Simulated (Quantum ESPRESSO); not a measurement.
An input for Quantum ESPRESSO 7.5 (Sc3BC3):

Contents of run.py:

```python
import numpy as np
from ase.calculators.espresso import Espresso, EspressoProfile
from ase.io import read

atoms = read('POSCAR')

input_data = {
    'control': {'calculation': 'scf', 'prefix': 'pwscf', 'outdir': './tmp', 'tprnfor': True, 'tstress': True, 'disk_io': 'nowf', 'ecutwfc': 50.0},
    'system': {'ecutwfc': 82.0, 'nbnd': 33, 'occupations': 'smearing', 'smearing': 'gaussian', 'degauss': 0.00999582},
    'electrons': {'conv_thr': 1.4e-09, 'electron_maxstep': 60, 'mixing_beta': 0.5},
}
pseudopotentials = {'C': 'C.upf', 'B': 'B.upf', 'Sc': 'Sc.upf'}
profile = EspressoProfile(command='pw.x', pseudo_dir='pseudo')
dft = Espresso(profile=profile, input_data=input_data, pseudopotentials=pseudopotentials, kpts=(4, 4, 2), koffset=(0, 0, 0))
atoms.calc = dft

from ase.eos import EquationOfState
from ase.units import GPa
cell, v, e = atoms.cell.copy(), [], []
for x in [0.94, 0.96, 0.98, 1.0, 1.02, 1.04, 1.06]:
    atoms.set_cell(cell * x ** (1 / 3), scale_atoms=True)
    v.append(atoms.get_volume() / len(atoms))
    e.append(atoms.get_potential_energy() / len(atoms))
    print(f'V {v[-1]:.6f} A^3/atom  E {e[-1]:.8f} eV/atom')
v0, e0, b0 = EquationOfState(v, e, eos='birchmurnaghan').fit()
print(f'V0 {v0:.5f} A^3/atom  E0 {e0:.6f} eV/atom  B0 {b0 / GPa:.2f} GPa')
```

File POSCAR:

```
Sc3BC3
1.0
    3.4539586800      0.0000000000      0.0000000000
    0.0000000000      3.4539586800      0.0000000000
    0.0000000000      0.0000000000      7.8880991200
Sc B C
3 1 3
Direct
    0.0000000000      0.0000000000      0.0000000000
    0.5000000000      0.5000000000      0.7224618200
    0.5000000000      0.5000000000      0.2775381800
    0.0000000000      0.0000000000      0.5000000000
    0.0000000000      0.0000000000      0.6657543800
    0.0000000000      0.0000000000      0.3342456200
    0.5000000000      0.5000000000      0.0000000000
```

Potentials or basis: PseudoDojo 0.4.1 SR LDA standard.

The run is started by

```bash
$ OMP_NUM_THREADS=1 python run.py
```

Question: What does the program do with it?

Answer: The run stopped without a result. It printed:

Output:

```text
Traceback (most recent call last):
  File "<dir>", line 23, in <module>
  File "ase/atoms.py", line 1971, in get_potential_energy
  File "ase/abc.py", line 25, in get_potential_energy
  File "ase/calculator.py", line 517, in get_property
  File "ase/genericfileio.py", line 336, in calculate
  File "ase/espresso.py", line 86, in execute
  File "ase/genericfileio.py", line 104, in run
  File "python3.12/subprocess.py", line 413, in check_call
subprocess.CalledProcessError: Command '['pw.x', '-in', 'espresso.pwi']' returned non-zero exit status 1.
```

espresso.pwo:

```text
This program is part of the open-source Quantum ESPRESSO suite
     for quantum simulation of materials; please cite
         "P. Giannozzi et al., J. Phys.:Condens. Matter 21 395502 (2009);
         "P. Giannozzi et al., J. Phys.:Condens. Matter 29 465901 (2017);
         "P. Giannozzi et al., J. Chem. Phys. 152 154105 (2020);
     in publications or presentations arising from this work. More details at

 %%%%%%%%%%%%%%%%%%%%%%%%%%%%%%%%%%%%%%%%%%%%%%%%%%%%%%%%%%%%%%%%%%%%%%%%%%%%%%
     Error in routine  read_namelists (1):
      bad line in namelist &control: "   ecutwfc          = 50.0" (error could be in the previous line)
 %%%%%%%%%%%%%%%%%%%%%%%%%%%%%%%%%%%%%%%%%%%%%%%%%%%%%%%%%%%%%%%%%%%%%%%%%%%%%%

     stopping ...
```

Timing: the LDA equation of state behind this (7 atoms in its input) lasted 0.71 s of wall time on one thread of Intel Xeon Platinum 8488C (Sapphire Rapids). The host was shared with other jobs, which can slow a run.
